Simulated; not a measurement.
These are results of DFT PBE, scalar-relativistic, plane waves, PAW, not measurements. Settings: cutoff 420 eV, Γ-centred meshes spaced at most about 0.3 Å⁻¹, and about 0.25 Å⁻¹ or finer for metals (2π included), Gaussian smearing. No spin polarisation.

All energies are static (0 K, no zero-point motion).

Question: Order these relaxed structures of BF by energy, lowest first, with the energy over the lowest of them.
1.

Space group Cmme (No. 67). a = 2.946 Å, b = 4.886 Å, c = 6.724 Å, α = 90.00°, β = 90.00°, γ = 90.00°
```json
{"atom": "B", "site": "4g", "symmetry": "mm2", "x": "0.5000", "y": "0.7500", "z": "0.5708"}
{"atom": "F", "site": "4g", "symmetry": "mm2", "x": "0.5000", "y": "0.2500", "z": "0.2331"}
```

2.

Space group Amm2 (No. 38). a = 3.136 Å, b = 7.100 Å, c = 9.021 Å, α = 90.00°, β = 90.00°, γ = 90.00°
```tsv
atom	site	symmetry	x	y	z
B	4e	m..	0.5000	0.7026	0.0662
B	4d	m..	0.0000	0.7844	0.1140
F	4d	m..	0.0000	0.7117	0.7719
F	2b	mm2	0.5000	0.5000	0.0108
F	2a	mm2	0.0000	0.5000	0.5571
```

Answer: 1 (0 meV/atom), 2 (280 meV/atom). Counting F atoms around B (those within 1.25 times the shortest such distance or 1.15 times the sum of covalent radii; a plus sign parts nearer from farther groups; a slash parts the counts of unlike sites): cell 1 has B 1; cell 2 has B 1/1+1. Cell 1 and cell 2 both hold B–B chains. Both come from invented guesses.

Weakly bound directions are ill-defined at this level, which has no dispersion term (Cmme, Amm2), and this can change margins and order among such cells. Cells relaxed within their symmetry can be saddle points. Some types were kept out of the candidates beforehand, so the set may lack a known form.
